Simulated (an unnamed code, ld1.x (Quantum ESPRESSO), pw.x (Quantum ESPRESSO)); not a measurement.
## Which Ra potential is closest to all-electron in the bcc crystal?

All use PBE, scalar-relativistic, no spin, cutoffs from each file’s atomic test, pw.x 7.5; 9³ k-points, Fermi–Dirac smearing 0.01 Ry. Δ is the rms difference from all-electron LAPW of the E(V) curves that follow from fits to the pressures, over ±6 % in volume. Mesh and smearing are coarse and serve the comparison alone. The files are a selection: those with a ghost or negative overlap were mostly not run, and those with noisy or unconverged pressures or nearly equal Δ are left out.

All-electron: a0 = 5.221 Å (V0 = 71.15 Å³/atom), B0 = 7.5 GPa.

Rank them by Δ, smallest first.
A. norm-conserving Troullier–Martins (Kleinman–Bylander form), ld1.x (Quantum ESPRESSO) 7.5, PBE; core [Rn], reference 6d0 7s1.5 7p0.5; waves: 7p (bound): rc 4.20 bohr; 6d (bound, empty): rc 4.20 bohr; 7s (bound): rc 3.30 bohr; local part: the s channel; core correction: none.
B. norm-conserving Troullier–Martins (Kleinman–Bylander form), ld1.x (Quantum ESPRESSO) 7.5, PBE; core [Rn], reference 6d0 7s2 7p0; waves: 7p (bound, empty): rc 4.00 bohr; 6d (bound, empty): rc 3.25 bohr; 7s (bound): rc 4.20 bohr; local part: the s channel; core correction: none.
C. PAW, ld1.x (Quantum ESPRESSO) 7.5, PBE; core [Xe] 4f14 5d10, reference 6s2 6p6 6d0 7s2 7p0; waves: 6s (bound): rcut 3.05, rcutus 3.45 bohr; 7s (bound): rcut 3.05, rcutus 3.45 bohr; 6p (bound): rcut 3.35, rcutus 3.75 bohr; 7p (bound, empty): rcut 3.35, rcutus 3.75 bohr; 6d (bound, empty): rcut 4.00, rcutus 4.80 bohr; 6d channel at 4.05 Ry: rcut 4.00, rcutus 4.80 bohr; local part: all-electron potential smoothed inside 4.70 bohr (lloc = -1); core correction: Bessel-smoothed model core, default radius (core density twice the valence density); augmentation: BESSEL, radius 2.80 bohr.

B (0.7 meV/atom), A (3.2 meV/atom), C (6.9 meV/atom).

Timing: 3 of the runs behind this needed 1.4 to 2.3 s of wall time each, on one thread of Arm Neoverse V1 or Arm Neoverse V2. The machines were shared, so the times are rough.
